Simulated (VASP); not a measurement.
# CdF (R-3m) in VASP: reference runs

How does CdF come out in PBE? The cell is run as given and disturbed, and energy against volume gives the equilibrium volume and stiffness.

All numbers are computed with VASP 6.6.1; they aren't measurements. Logs are shortened: lines on timing, memory, paths and dates and some standing lists are left out, and cuts for length are marked.

### 1 Starting point

The structure is trigonal, space group R-3m (No. 166). Conventional cell: a = 3.199 Å, b = 3.199 Å, c = 11.083 Å, α = 90.00°, β = 90.00°, γ = 120.00°. Cd (site symmetry -3m) has 6 F at 2.61 Å as nearest neighbours. Around F (site symmetry -3m) lie 6 Cd at 2.61 Å.

The cell was built by a generator and needn't be a form met in nature.

### 2 Single point, PBE

INCAR reads:

```
PREC = Accurate
ENCUT = 520
EDIFF = 1E-7
ISMEAR = -1
SIGMA = 0.05
LREAL = False
LASPH = True
NELM = 60
ALGO = Normal
ISIF = 2
LWAVE = False
LCHARG = False
GGA = PE
NBANDS = 16
```

KPOINTS reads:

```
regular mesh
0
Gamma
  10 10 10
```

POSCAR reads:

```
CdF
1.0
    1.5993000000      0.9233600000      3.6943200000
   -1.5993000000      0.9233600000      3.6943200000
    0.0000000000     -1.8467100000      3.6943200000
Cd F
1 1
Direct
    0.5000000000      0.5000000000      0.5000000000
    0.0000000000      0.0000000000      0.0000000000
```

Potentials or basis: VASP PAW PBE potentials, release 64 (Cd, F).

The run is started by

```
$ cat potpaw_PBE.64/Cd/POTCAR potpaw_PBE.64/F/POTCAR > POTCAR
$ mpirun -np 1 vasp_std > vasp.out
```

OUTCAR:

```text
PREC = Accurate
   ENCUT = 520
   EDIFF = 1E-7
   ISMEAR = -1
   LREAL = False
   LASPH = True
   NELM = 60
   ISIF = 2
   GGA = PE

 ion  position               nearest neighbor table
   1  0.500  0.500  0.500-   2 2.61   2 2.61   2 2.61   2 2.61   2 2.61   2 2.61
   2  0.000  0.000  0.000-   1 2.61   1 2.61   1 2.61   1 2.61   1 2.61   1 2.61

  LATTYP: Found a trigonal (rhomboedric) cell.
 ALAT       =     4.1301760788
 COS(alpha) =     0.7001160565

  Lattice vectors:

 A1 = (   1.5993000000,   0.9233600000,   3.6943200000)
 A2 = (  -1.5993000000,   0.9233600000,   3.6943200000)
 A3 = (   0.0000000000,  -1.8467100000,   3.6943200000)

Analysis of symmetry for initial positions (statically):
=====================================================================
 Subroutine PRICEL returns:
 Original cell was already a primitive cell.

 Routine SETGRP: Setting up the symmetry group for a
 trigonal (rhombohedral) supercell.

 Subroutine GETGRP returns: Found 12 space group operations
 (whereof 12 operations were pure point group operations)
 out of a pool of 12 trial point group operations.

The static configuration has the point symmetry D_3d.

Analysis of symmetry for dynamics (positions and initial velocities):
=====================================================================
 Subroutine PRICEL returns:
 Original cell was already a primitive cell.

 Routine SETGRP: Setting up the symmetry group for a
 trigonal (rhombohedral) supercell.

 Subroutine GETGRP returns: Found 12 space group operations
 (whereof 12 operations were pure point group operations)
 out of a pool of 12 trial point group operations.

The dynamic configuration has the point symmetry D_3d.

 Subroutine INISYM returns: Found 12 space group operations
 (whereof 12 operations are pure point group operations),
 and found     1 'primitive' translations

----------------------------------------------------------------------------------------

                                     Primitive cell

  volume of cell :      32.7330

  direct lattice vectors                    reciprocal lattice vectors
     1.599300000  0.923360000  3.694320000     0.312636779  0.180500854  0.090228440
    -1.599300000  0.923360000  3.694320000    -0.312636779  0.180500854  0.090228440
     0.000000000 -1.846710000  3.694320000     0.000000000 -0.361001708  0.090228929

  length of vectors
     4.130176079  4.130176079  4.130174099     0.372106819  0.372106819  0.372106829

  position of ions in fractional coordinates (direct lattice)
     0.500000000  0.500000000  0.500000000
     0.000000000  0.000000000  0.000000000

  ion indices of the primitive-cell ions
   primitive index   ion index
                 1           1
                 2           2

----------------------------------------------------------------------------------------

 KPOINTS: regular mesh

Automatic generation of k-mesh.
 Grid dimensions read from file:
 generate k-points for:   10   10   10

 Generating k-lattice:

  Cartesian coordinates                     Fractional coordinates (reciprocal lattice)
     0.031263678  0.018050085  0.009022844     0.100000000 -0.000000000 -0.000000000
    -0.031263678  0.018050085  0.009022844    -0.000000000  0.100000000 -0.000000000
     0.000000000 -0.036100171  0.009022893     0.000000000  0.000000000  0.100000000

  Length of vectors
     0.037210682  0.037210682  0.037210683

  Shift w.r.t. Gamma in fractional coordinates (k-lattice)
     0.000000000  0.000000000  0.000000000

 Subroutine IBZKPT returns following result:
 ===========================================

 Found    116 irreducible k-points:

 Following reciprocal coordinates:
            Coordinates               Weight
  0.000000  0.000000  0.000000      1.000000
  0.100000 -0.000000  0.000000      6.000000
  0.200000 -0.000000  0.000000      6.000000
  0.300000  0.000000 -0.000000      6.000000
  0.400000  0.000000  0.000000      6.000000
  0.500000 -0.000000 -0.000000      3.000000
[... 16 lines left out ...]
  0.300000  0.300000 -0.000000      6.000000
  0.400000  0.300000 -0.000000     12.000000
 [... further k-points ...]
   k-points           NKPTS =    116   k-points in BZ     NKDIM =    116   number of bands    NBANDS=     16
   number of dos      NEDOS =    301   number of ions     NIONS =      2
   total plane-waves  NPLWV =  32768
   dimension x,y,z NGX =    32 NGY =   32 NGZ =   32
   dimension x,y,z NGXF=    64 NGYF=   64 NGZF=   64
   ions per type =               1   1
   NGX,Y,Z   is equivalent  to a cutoff of  12.88, 12.88, 12.88 a.u.
   NGXF,Y,Z  is equivalent  to a cutoff of  25.76, 25.76, 25.76 a.u.
 SYSTEM =  unknown system
   PREC   = accura    normal or accurate (medium, high low for compatibility)
   ISTART =      0    job   : 0-new  1-cont  2-samecut
   ICHARG =      2    charge: 1-file 2-atom 10-const
   ISPIN  =      1    spin polarized calculation?
   LNONCOLLINEAR =      F non collinear calculations
   LSORBIT =      F    spin-orbit coupling
   LASPH  =      T    aspherical Exc in radial PAW
   ENCUT  =  520.0 eV  38.22 Ry    6.18 a.u.   7.68  7.68  7.68*2*pi/ulx,y,z
   NELM   =     60;   NELMIN=  2; NELMDL= -5     # of ELM steps
   EDIFF  = 0.1E-06   stopping-criterion for ELM
   LREAL  =      F    real-space projection
   EDIFFG = 0.1E-05   stopping-criterion for IOM
   NSW    =      0    number of steps for IOM
   IBRION =     -1    ionic relax: 0-MD 1-quasi-New 2-CG
   NFREE  =      0    steps in history (QN), initial steepest desc. (CG)
   ISIF   =      2    stress and relaxation
   ISYM   =      2    0-nonsym 1-usesym 2-fastsym
   POTIM  = 0.5000    time-step for ionic-motion
   TEBEG  =    0.0;   TEEND  =   0.0 temperature during run
   PSTRESS=    0.0 pullay stress
   NELECT =      19.0000    total number of electrons
   NUPDOWN=      -1.0000    fix difference up-down
   EMIN   =  10.00;   EMAX   =-10.00  energy-range for DOS
   EFERMI =   0.00;   METHOD = LEGACY
   ISMEAR =    -1;   SIGMA  =   0.05  broadening in eV -4-tet -1-fermi 0-gaus
   EFERMI_NEDOS =   21; number of points for ismear=-14 and -15
   IALGO  =     38    algorithm
   IMIX   =      4    mixing-type and parameters
     AMIX     =   0.40;   BMIX     =  1.00
     AMIX_MAG =   1.60;   BMIX_MAG =  1.00
  volume/ion in A,a.u.               =      16.37       110.45
  Fermi-wavevector in a.u.,A,eV,Ry     =   1.365623  2.580654 25.373878  1.864927
  Thomas-Fermi vector in A             =   2.491836
   LORBIT       =      0    0 simple, 1 ext, 2 COOP (PROOUT), +10 PAW based schemes
   GGA     = PE    functional components
   LHFCALC =     F    Hartree Fock is set to
   AEXX    =    0.0000 exact exchange contribution
   IVDW    =     0    specifies the selected vdW correction
   LEPSILON=     F    determine dielectric tensor
   LRPA    =     F    only Hartree local field effects (RPA)
 non-spin polarized calculation
  energy-cutoff  :      520.00
  volume of cell :       32.73
 maximum number of plane-waves:       892
   NGX = 15   NGY = 15   NGZ = 15

 number of electron      19.0000002 magnetization

 Free energy of the ion-electron system (eV)
  ---------------------------------------------------
  ext. energy  EPLUGINS =         0.00000000
  ---------------------------------------------------
  free energy    TOTEN  =        -5.14194495 eV

  energy without entropy =       -5.13727345  energy(sigma->0) =       -5.13960920

 E-fermi :   1.8462     XC(G=0): -10.3754

 val. band max:        1.8395774079   @ k =  -0.4000   0.3000   0.3000
 cond. band min:       1.9135356434   @ k =   0.5000   0.1000   0.1000
 fundamental gap:      0.0739582356
 Fermi energy:         1.8461911551

 k-point     1 :       0.0000    0.0000    0.0000
  band No.  band energies     occupation
      1     -21.3290      2.00000
      2      -7.0322      2.00000
      3      -6.8600      2.00000
      4      -6.8600      2.00000
      5      -6.3508      2.00000
      6      -6.3508      2.00000
[... 8 lines left out ...]
     15      17.2496      0.00000
     16      18.7052      0.00000

 k-point     2 :       0.1000   -0.0000    0.0000
  band No.  band energies     occupation
      1     -21.3085      2.00000
      2      -6.9859      2.00000
      3      -6.8835      2.00000
      4      -6.8015      2.00000
      5      -6.4375      2.00000
      6      -6.3787      2.00000
[... 8 lines left out ...]
     15      16.8404      0.00000
     16      19.6295      0.00000

 k-point     3 :       0.2000   -0.0000    0.0000
  band No.  band energies     occupation
      1     -21.2541      2.00000
      2      -7.0642      2.00000
      3      -6.7795      2.00000
      4      -6.6449      2.00000
      5      -6.6292      2.00000
      6      -6.4505      2.00000
[... 8 lines left out ...]
     15      15.9844      0.00000
     16      18.7723      0.00000

 k-point     4 :       0.3000    0.0000   -0.0000
  band No.  band energies     occupation
      1     -21.1860      2.00000
      2      -7.2340      2.00000
      3      -6.8622      2.00000
      4      -6.6111      2.00000
      5      -6.5388      2.00000
      6      -6.4424      2.00000
[... 8 lines left out ...]
     15      15.1989      0.00000
     16      17.9947      0.00000
[... 324 lines left out ...]
 k-point    22 :      -0.2000    0.2000    0.0000
  band No.  band energies     occupation
      1     -21.1609      2.00000
      2      -7.1111      2.00000
      3      -6.8549      2.00000
      4      -6.7451      2.00000
      5      -6.5911      2.00000
      6      -6.3184      2.00000
[... 8 lines left out ...]
     15      15.2450      0.00000
     16      19.1753      0.00000

 k-point    23 :       0.3000    0.3000   -0.0000
  band No.  band energies     occupation
      1     -21.1886      2.00000
      2      -7.1395      2.00000
      3      -6.7387      2.00000
      4      -6.5280      2.00000
      5      -6.4508      2.00000
      6      -6.3882      2.00000
[... 8 lines left out ...]
     15      16.4074      0.00000
     16      19.1132      0.00000

 k-point    24 :       0.4000    0.3000   -0.0000
  band No.  band energies     occupation
      1     -21.1551      2.00000
      2      -7.1218      2.00000
      3      -6.7409      2.00000
      4      -6.5333      2.00000
      5      -6.4531      2.00000
      6      -6.3135      2.00000
[... 8 lines left out ...]
     15      17.0713      0.00000
     16      19.7318      0.00000

 [... further k-points ...]

------------------------ aborting loop because EDIFF is reached ----------------------------------------

  FORCE on cell =-STRESS in cart. coord.  units (eV):
  Direction    XX          YY          ZZ          XY          YZ          ZX
  --------------------------------------------------------------------------------------
  -------------------------------------------------------------------------------------
  Total        0.0243246      0.0243246      0.0190178      0.0000000      0.0000000     -0.0000000
  in kB        1.1906148      1.1906158      0.9308642      0.0000000      0.0000008     -0.0000000
  external PRESSURE =       1.1040316 kB  Pullay stress =       0.0000000 kB

 VOLUME and BASIS-vectors are now :
 -----------------------------------------------------------------------------
  energy-cutoff  :      520.00
  volume of cell :       32.73
      direct lattice vectors                 reciprocal lattice vectors
     1.599300000  0.923360000  3.694320000     0.312636779  0.180500854  0.090228440
    -1.599300000  0.923360000  3.694320000    -0.312636779  0.180500854  0.090228440
     0.000000000 -1.846710000  3.694320000     0.000000000 -0.361001708  0.090228929

 POSITION                                       TOTAL-FORCE (eV/Angst)
 -----------------------------------------------------------------------------------
      0.00000      0.00000      5.54148         0.000000      0.000000      0.000000
      0.00000      0.00000      0.00000        -0.000000      0.000000     -0.000000
 -----------------------------------------------------------------------------------
    total drift:                               -0.000000      0.000000     -0.000000

  FREE ENERGIE OF THE ION-ELECTRON SYSTEM (eV)
  ---------------------------------------------------
  free  energy   TOTEN  =        -5.1419449463 eV

  energy  without entropy=       -5.1372734461  energy(sigma->0) =       -5.13960920
```

Run time: 61 s. Hardware: 1 thread of Intel Xeon Platinum 8488C (Sapphire Rapids), shared host; peak memory 0.21 GiB.

What came out:

```yaml
Free_energy: -5.1419 eV
Pressure: 0.1 GPa
Band_gap_on_the_k_mesh: none (metal or under the smearing width)
```

Caveat: an odd number of electrons without spin polarisation forces a metal; a magnetic or distorted state may lie lower.

### 3 Single point, PBE (atoms moved at random, drawn with an rms of 0.05 Å)

INCAR reads:

```
SYSTEM = CdF
PREC     = Accurate       ! precision mode
ENCUT    = 520            ! plane-wave cutoff, eV
EDIFF    = 1E-7           ! SCF threshold, eV
ISMEAR   = -1             ! smearing method
SIGMA    = 0.05           ! smearing width, eV
LREAL    = .False.        ! projectors in reciprocal space
LASPH    = .True.         ! aspherical terms in the spheres
NELM     = 80             ! most SCF steps
ALGO     = Normal         ! electronic algorithm
ISIF     = 2              ! what is computed and relaxed
LWAVE    = .False.        ! write WAVECAR
LCHARG   = .True.         ! write CHGCAR
GGA      = PE             ! functional
LELF     = .True.         ! ELF
LVHAR    = .True.       
NBANDS   = 16             ! bands
```

KPOINTS reads:

```
Automatic mesh
0
Gamma
  10 10 10
  0 0 0
```

POSCAR reads:

```
CdF
1.0
    1.5993000000      0.9233600000      3.6943200000
   -1.5993000000      0.9233600000      3.6943200000
    0.0000000000     -1.8467100000      3.6943200000
Cd F
1 1
Direct
    0.5018040000      0.4920240000      0.5001890000
   -0.0094830000      0.0055440000     -0.0031200000
```

Potentials or basis: VASP PAW PBE potentials, release 64 (Cd, F).

The run is started by

```
$ cat potpaw_PBE.64/Cd/POTCAR potpaw_PBE.64/F/POTCAR > POTCAR
$ mpirun -np 1 vasp_std > vasp.out
```

OUTCAR:

```text
SYSTEM = CdF
   PREC = Accurate
   ENCUT = 520
   EDIFF = 1E-7
   ISMEAR = -1
   LREAL = .False.
   LASPH = .True.
   NELM = 80
   ISIF = 2
   GGA = PE

 ion  position               nearest neighbor table
   1  0.502  0.492  0.500-   2 2.58   2 2.59   2 2.61   2 2.62   2 2.63   2 2.64
   2  0.991  0.006  0.997-   1 2.58   1 2.59   1 2.61   1 2.62   1 2.63   1 2.64

  LATTYP: Found a trigonal (rhomboedric) cell.
 ALAT       =     4.1301760788
 COS(alpha) =     0.7001160565

[... 644 lines left out ...]

------------------------ aborting loop because EDIFF is reached ----------------------------------------

  FORCE on cell =-STRESS in cart. coord.  units (eV):
  Direction    XX          YY          ZZ          XY          YZ          ZX
  --------------------------------------------------------------------------------------
  -------------------------------------------------------------------------------------
  Total        0.0285273      0.0257043      0.0228411     -0.0009312     -0.0021039      0.0017481
  in kB        1.3963220      1.2581469      1.1180021     -0.0455781     -0.1029806      0.0855641
  external PRESSURE =       1.2574903 kB  Pullay stress =       0.0000000 kB

 VOLUME and BASIS-vectors are now :
 -----------------------------------------------------------------------------
  energy-cutoff  :      520.00
  volume of cell :       32.73
      direct lattice vectors                 reciprocal lattice vectors
     1.599300000  0.923360000  3.694320000     0.312636779  0.180500854  0.090228440
    -1.599300000  0.923360000  3.694320000    -0.312636779  0.180500854  0.090228440
     0.000000000 -1.846710000  3.694320000     0.000000000 -0.361001708  0.090228929

 POSITION                                       TOTAL-FORCE (eV/Angst)
 -----------------------------------------------------------------------------------
      0.01564     -0.00604      5.51938        -0.001426      0.000318      0.000571
      1.57527     -0.92123      7.36256         0.001426     -0.000318     -0.000571
 -----------------------------------------------------------------------------------
    total drift:                                0.000038     -0.000094      0.000068

  FREE ENERGIE OF THE ION-ELECTRON SYSTEM (eV)
  ---------------------------------------------------
  free  energy   TOTEN  =        -5.1419122914 eV

  energy  without entropy=       -5.1372423499  energy(sigma->0) =       -5.13957732
```

It took 4.1 min on 1 thread of Intel Xeon Platinum 8488C (Sapphire Rapids), shared host; peak memory 0.38 GiB.

What came out:

```yaml
Free_energy: -5.1419 eV
Pressure: 0.1 GPa
Band_gap_on_the_k_mesh: none (metal or under the smearing width)
```

Levels at points of the mesh, in eV from the Fermi level:
| k point | band 8 | band 9 | band 10 | band 11 | band 12 | band 13 |
| --- | --- | --- | --- | --- | --- | --- |
| (0.00, 0.00, 0.00) | -4.45 | -3.96 | -3.96 | 8.06 | 10.31 | 15.29 |
| (0.50, 0.00, 0.00) | -4.00 | -3.84 | 0.73 | 2.45 | 7.80 | 9.65 |
| (0.00, 0.50, 0.00) | -4.00 | -3.84 | 0.73 | 2.45 | 7.80 | 9.65 |
| (0.00, 0.00, 0.50) | -4.00 | -3.84 | 0.73 | 2.45 | 7.80 | 9.65 |
| (0.50, 0.50, 0.00) | -5.21 | -4.30 | 0.92 | 2.69 | 8.22 | 9.44 |
| (0.50, 0.00, 0.50) | -5.21 | -4.30 | 0.91 | 2.69 | 8.22 | 9.47 |
| (0.00, 0.50, 0.50) | -5.21 | -4.30 | 0.92 | 2.69 | 8.22 | 9.46 |
| (0.50, 0.50, 0.50) | -3.72 | -3.72 | -0.22 | 2.30 | 13.18 | 13.19 |

Caveat: an odd number of electrons without spin polarisation forces a metal; a magnetic or distorted state may lie lower.

### 4 Equation of state, PBE, 15.38 Å³/atom (volume scaled by 0.94)

INCAR reads:

```
SYSTEM = CdF
PREC = Accurate
ENCUT = 520
EDIFF = 1E-7
ISMEAR = -1
SIGMA = 0.05
LREAL = .FALSE.
LASPH = .TRUE.
NELM = 60
ALGO = Normal
ISIF = 2
LWAVE = .FALSE.
LCHARG = .FALSE.
GGA = PE
NBANDS = 16
```

KPOINTS reads:

```
regular mesh
0
G
  10 10 10
  0 0 0
```

POSCAR reads:

```
CdF
1.0
    1.5666520637      0.9045106293      3.6189045532
   -1.5666520637      0.9045106293      3.6189045532
    0.0000000000     -1.8090114628      3.6189045532
Cd F
1 1
Direct
    0.5000000000      0.5000000000      0.5000000000
    0.0000000000      0.0000000000      0.0000000000
```

The run is started by

```
$ cat potpaw_PBE.64/Cd/POTCAR potpaw_PBE.64/F/POTCAR > POTCAR
$ mpirun -np 1 vasp_std > vasp.out
```

Wall time 71 s (1 thread of Intel Xeon Platinum 8488C (Sapphire Rapids), shared host); peak memory 0.2 GiB.

The run converged. Its results:

| Item | Value |
| --- | --- |
| Free energy | -5.1111 eV |
| Pressure | 4.8 GPa |
| Band gap on the k mesh | none (metal or under the smearing width) |

Caveat: an odd number of electrons without spin polarisation forces a metal; a magnetic or distorted state may lie lower.

[end of part 1 of 2]
